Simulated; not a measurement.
**Stability of a relaxed cell of SnIr**

Atoms and cell were relaxed at zero pressure (2.8 % in volume from the start). The relaxed cell:

```
CELL_PARAMETERS angstrom
4.03915 0.00000 0.00000
-2.01957 3.49800 0.00000
0.00000 0.00000 5.64653
ATOMIC_POSITIONS crystal
Ir 0.00000 0.00000 0.00000
Ir 0.00000 0.00000 0.50000
Sn 0.33333 0.66667 0.25000
Sn 0.66667 0.33333 0.75000
```

Space group P6_3/mmc (No. 194); conventional cell a = 4.039 Å, b = 4.039 Å, c = 5.647 Å, α = 90.00°, β = 90.00°, γ = 120.00°.

All energies were calculated with an electronic-structure code (PBE; 420 eV; 9×9×7 Γ-centred mesh; fermi-dirac occupations of width 0.123 eV). Spin: none; no U, no spin-orbit coupling.

Q: Where does it lie against the elements?

A: -0.201 eV an atom at 0 K against the elements' lowest computed crystals and the free molecules of gases, with no empirical correction.

Q: Is it stable against splitting into other phases?

A: Among the phases that we computed and relaxed alike, the lowest mixture with other formulas is 25 % Ir + 75 % Sn$_{2}$Ir (shares of atoms). The cell lies 2 meV an atom below it, too near to call.

The start was: a known structure type with other elements put in, at an estimated volume. An invented cell need not be a known compound.

Caveats: differences under 20 meV an atom lie within the error of meshes and cutoff; no moments were allowed, so a magnetic state may lie lower; the relaxation keeps the start's symmetry, so a distorted cell may lie lower; no spin-orbit coupling, which can move compounds of heavy elements by tens of meV.

Time and hardware: the run behind this (4 atoms in its input) needed 72 s (wall time) on 2 threads of Arm Neoverse N1. Launch command: `dft run input.yaml --threads 2 --pin off --max-ram 3584MiB --backend cpu --events-out ev --progress --plain --runs-dir out`. The host was shared, so the time is rough. The program was a development build.
